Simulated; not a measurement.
**A free-standing layer: PbSO (1T layer)**

A guessed layer is relaxed in its plane on PAW files, symmetry kept. The start:

```
Pb O S
1.0
     3.41360    0.00000    0.00000
    -1.70680    2.95626    0.00000
     0.00000    0.00000   22.00000
Pb O S
1 1 1
Direct
  0.00000 0.00000 0.50000
  0.33333 0.66667 0.56845
  0.66667 0.33333 0.43155
```

All numbers are r²SCAN results (scalar-relativistic) from the program, with a Γ-centred 15×15×1 k mesh, Fermi–Dirac smearing of 0.02 eV, no spin polarisation. Methods: LAPW: all electrons, basis error target 1 meV/atom; PAW: frozen-core files, cutoff 500 eV.

The relaxation takes a 15×15×1 mesh and no images along the normal. Single points take 16 Å of vacuum and a dipole correction. Whether the layer is stable against distortions or other structures wasn't tested.

Spin–orbit coupling is left out, which matters for the heavy atoms. The PAW files were made under PBE.

Task: What geometry does it relax to?

Result: a = 3.599 Å, 2.531 Å between the outer atoms, shortest distance 2.284 Å. LAPW, relaxing on from there, ends at a = 3.599 Å. The cell:
```xyz
3
Lattice="3.5995 0.0000 0.0000 -1.7997 3.1172 0.0000 0.0000 0.0000 18.5312" Properties=species:S:1:pos:R:3 pbc="T T T"
Pb    0.0000    0.0000    9.5840
O     0.0000    2.0782   10.5312
S     1.7997    1.0391    8.0000
```

Task: What are its gap and its levels against the vacuum?

Result: LAPW: gap 0.44 eV, valence top 6.79 eV below the vacuum level of the top face, vacuum step 0.12 eV. PAW: gap 0.44 eV, valence top 6.79 eV below the vacuum level of the top face, vacuum step 0.12 eV.

Task: How does its energy compare with the elements (O O2 gas, Pb fcc, S S6 rings)?

Result: It lies at -0.314 eV/atom by LAPW and -0.314 eV/atom by PAW. The functional lacks long-range dispersion, which matters for the layered or molecular reference states. S6 rings stand in for α-S8.

Task: What changes if relativity is switched off, at the same positions?

Result: LAPW then gives: gap 1.51 eV, valence top 6.42 eV below the vacuum level of the top face, vacuum step -0.52 eV.

Task: Both vectors of the plane are scaled by 1.1, heights and fractions held. What does LAPW give on a 12×12×1 mesh?

Result: The energy rises by 222.4 meV/atom, the mean stress in the plane is -7.4 N/m (positive in compression), and the sheet is: gap 0.42 eV, valence top 7.54 eV below the vacuum level of the top face, vacuum step 0.35 eV. Read as harmonic, ΔE/(A·ε²) = C11 + C12 ≈ 95 N/m with the atoms clamped, a rough figure, since a strain of this size isn't harmonic. The energy difference spans two meshes, which adds about a meV/atom of noise.

Task: A field of 0.3 V/Å is applied along the normal, atoms held. What follows?

Result: LAPW finds an induced dipole of 0.0741 e·Å a cell (PAW 0.0740), that is 3.98 Å for 4πα over the area, against 2.53 Å between the outer atoms; the gap is 0.45 eV (PAW 0.44 eV).

Cost: 9 timed runs behind this (inputs of 3 atoms) needed 20 s to 2.6 min of wall time each (median 1.8 min), on 2 threads of Arm Neoverse V2. Launch command: `dft run input.yaml --threads 2 --pin off --max-ram 4096MiB --backend cpu --events-out ev --progress --plain --runs-dir out`. The hosts were shared, so the times are rough. The program was a development build.
